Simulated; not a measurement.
Molecular dynamics on a 2×2×1 supercell (16 atoms) of CdTe (NiAs type), relaxed with r2SCAN. Forces come from r2SCAN in a PAW code: Langevin thermostat and barostat (NPT), 800 K, steps of 2 fs. Classical nuclei, no spin polarisation; a few dozen steps show the first response, not equilibrium. The structure comes from a prototype and may be hypothetical.

```yaml
crystal:
  lattice:
    - [8.6299692748, 0.0, 0.0]
    - [-4.3149846374, 7.4737726259, 0.0]
    - [0.0, 0.0, 7.0705358994]
  atoms:
    - { symbol: Cd, position: [0.0, 0.0, 0.0] }
    - { symbol: Cd, position: [0.0, 0.0, 0.5] }
    - { symbol: Te, position: [0.1666666667, 0.3333333333, 0.25] }
    - { symbol: Te, position: [0.3333333333, 0.1666666667, 0.75] }
    - { symbol: Cd, position: [0.0, 0.5, 0.0] }
    - { symbol: Cd, position: [0.0, 0.5, 0.5] }
    - { symbol: Te, position: [0.1666666667, 0.8333333333, 0.25] }
    - { symbol: Te, position: [0.3333333333, 0.6666666667, 0.75] }
    - { symbol: Cd, position: [0.5, 0.0, 0.0] }
    - { symbol: Cd, position: [0.5, 0.0, 0.5] }
    - { symbol: Te, position: [0.6666666667, 0.3333333333, 0.25] }
    - { symbol: Te, position: [0.8333333333, 0.1666666667, 0.75] }
    - { symbol: Cd, position: [0.5, 0.5, 0.0] }
    - { symbol: Cd, position: [0.5, 0.5, 0.5] }
    - { symbol: Te, position: [0.6666666667, 0.8333333333, 0.25] }
    - { symbol: Te, position: [0.8333333333, 0.6666666667, 0.75] }
kpoints:
  mp_grid: { grid: [3, 3, 2] }
hamiltonian:
  xc: r2scan
scf:
  occupations: { method: fermi_dirac, width: 0.069 }
md:
  ensemble: npt_langevin
  temperature: 800
  timestep: 2.0
  n_steps: 40
  initial_velocities: maxwell_boltzmann
  seed: 381
```

Command: `dft run input.yaml --threads 4 --pin off --max-ram 3686MiB --backend cpu --events-out ev --progress --plain --runs-dir out`. It ended after 7.6 min on 4 threads of Intel(R) Xeon(R) Processor @ 2.70GHz (shared host), load about 0.9 per core; peak host memory 3.1 GiB.

```csv
step,t (fs),T (K),free energy F from step 0 (meV/atom),kinetic energy (meV/atom),pressure (GPa),volume (Å³/atom),largest force (eV/Å)
0,0,750,0.0,96.9,0.32,28.50,0.00
1,2,714,0.1,92.3,0.31,28.50,0.05
2,4,755,0.3,97.6,0.35,28.50,0.09
3,6,788,0.7,101.9,0.38,28.49,0.14
4,8,832,1.3,107.6,0.41,28.50,0.20
5,10,734,2.1,94.9,0.38,28.50,0.26
6,12,747,3.0,96.5,0.41,28.49,0.31
7,14,823,4.1,106.4,0.48,28.50,0.38
```

The temperature starts at 750 K, is lowest at step 1 (714 K, 2 fs) and ends at 823 K. The job's limit cut the run after 7 of 40 steps.

Positions (Å) and forces (eV/Å) at step 7:
```
cell (Å): 8.629 0.000 0.000; -4.315 7.473 0.000; 0.000 0.000 7.070
Cd  -0.037   0.011   0.001     0.031   0.040  -0.062
Cd   0.011  -0.030   3.530    -0.059   0.063   0.001
Te   0.033   2.416   1.755    -0.036   0.164   0.021
Te   2.154   1.280   5.277     0.120  -0.175   0.129
Cd  -2.217   3.718   0.007     0.167   0.042   0.055
Cd  -2.139   3.723   3.499     0.058   0.037   0.010
Te  -2.132   6.222   1.802    -0.049  -0.070  -0.090
Te  -0.009   4.913   5.322     0.028   0.266  -0.083
Cd   4.316   0.031  -0.004    -0.035  -0.060  -0.172
Cd   4.265   0.000   3.516     0.128  -0.051   0.170
Te   4.330   2.489   1.781    -0.114   0.134  -0.005
Te   6.459   1.329   5.291    -0.080  -0.356  -0.086
Cd   2.158   3.727  -0.013    -0.016   0.005   0.058
Cd   2.176   3.743   3.546    -0.042   0.041  -0.056
Te   2.135   6.231   1.706    -0.002  -0.050   0.247
Te   4.335   5.035   5.350    -0.098  -0.029  -0.138
```
